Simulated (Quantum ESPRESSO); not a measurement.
Here is a Quantum ESPRESSO 7.5 calculation.

Contents of pw.in:

```
&CONTROL
  calculation = 'relax'
  prefix = 'pwscf'
  outdir = './tmp'
  pseudo_dir = './pseudo'
  tprnfor = .true.
  disk_io = 'low'
  nstep = 40
  forc_conv_thr = 0.0004
  etot_conv_thr = 1d-05
/
&SYSTEM
  ibrav = 0
  nat = 17
  ntyp = 3
  ecutwfc = 45
  ecutrho = 360
  nbnd = 86
  occupations = 'smearing'
  smearing = 'fd'
  degauss = 0.00367493
/
&ELECTRONS
  conv_thr = 3.4d-09
  electron_maxstep = 120
  mixing_beta = 0.5
/
&IONS
  ion_dynamics = 'bfgs'
/
ATOMIC_SPECIES
Sr    87.6200 sr_pbesol_v1.uspp.F.UPF
O     15.9990 o_pbesol_v1.2.uspp.F.UPF
Ti    47.8670 ti_pbesol_v1.4.uspp.F.UPF
CELL_PARAMETERS angstrom
   3.9050000000    0.0000000000    0.0000000000
   0.0000000000    3.9050000000    0.0000000000
   0.0000000000    0.0000000000   23.7150000000
ATOMIC_POSITIONS crystal
Sr     0.0000000000    0.0000000000    0.2530044276
O      0.5000000000    0.5000000000    0.2530044276
Ti     0.5000000000    0.5000000000    0.3353362851
O      0.5000000000    0.0000000000    0.3353362851
O      0.0000000000    0.5000000000    0.3353362851
Sr     0.0000000000    0.0000000000    0.4176681425
O      0.5000000000    0.5000000000    0.4176681425
Ti     0.5000000000    0.5000000000    0.5000000000
O      0.5000000000    0.0000000000    0.5000000000
O      0.0000000000    0.5000000000    0.5000000000
Sr     0.0000000000    0.0000000000    0.5823318575
O      0.5000000000    0.5000000000    0.5823318575
Ti     0.5000000000    0.5000000000    0.6646637149
O      0.5000000000    0.0000000000    0.6646637149
O      0.0000000000    0.5000000000    0.6646637149
Sr     0.0000000000    0.0000000000    0.7469955724
O      0.5000000000    0.5000000000    0.7469955724
K_POINTS automatic
6 6 1 0 0 0
```

Potentials or basis: GBRV 1.5 PBEsol.

The run is started by

```bash
$ OMP_NUM_THREADS=1 mpirun -n 8 pw.x -nk 2 -in pw.in > pw.out
```

(1) Estimate the band gap on the k mesh.

(2) Predict the energy gained by relaxing.

## Answers

(1) 1.85 eV, indirect (least direct gap 2.11 eV).

(2) 25.5 meV/atom.

The PBEsol relaxation behind this (17 atoms in its input) took 11 min of wall time on 8 MPI ranks of Arm Neoverse V2. The host was shared, so the time is rough.
